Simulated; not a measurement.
Consider a crystal of MgSe in space group P-6m2 (No. 187), with Mg on 1a; Se on 1f.

These are results of an electronic-structure code, DFT PBE, scalar-relativistic, plane waves, PAW, not measurements. Cutoff 420 eV, Γ-centred mesh, Gaussian smearing, no spin polarisation.

The zero of energy is the elements' standard structures at the same level; no fitted shifts are applied.

Question: Predict the relaxed structure.

Answer:

Space group P-6m2 (No. 187). a = 3.806 Å, b = 3.806 Å, c = 3.486 Å, α = 90.00°, β = 90.00°, γ = 120.00°
| atom | site | symmetry | x | y | z |
| --- | --- | --- | --- | --- | --- |
| Mg | 1a | -6m2 | 0.0000 | 0.0000 | 0.0000 |
| Se | 1f | -6m2 | 0.6667 | 0.3333 | 0.5000 |

It has the tungsten carbide type. Mg has 6 Se at 2.80 Å; Se has 6 Mg at 2.80 Å. Another local minimum with the same sites may exist.

Question: And its energy and gap?

Answer: The energy over the elements is −1.013 eV/atom and the gap on the 12×12×10 mesh of the 2-atom cell is 0.46 eV. It lies below the elements, which doesn't yet make it stable against other compounds or structures.

The last run used Gaussian smearing of 0.02 eV. Kohn–Sham gaps at this level usually fall short of measured ones. The reference form of Se is held partly by dispersion forces, which this level lacks. A structure relaxed within its symmetry needn't be a true minimum.

Wall times with 2 atoms in the input, where recorded: PBE single point, 0.67 s; PBE cell relaxation (2 runs), 7.1 to 8 s each. They ran on one thread of AMD EPYC 9R45 (Zen 5). The times give a sense of scale, and aren't a controlled comparison. The hosts were shared with other jobs. The program was a development build.
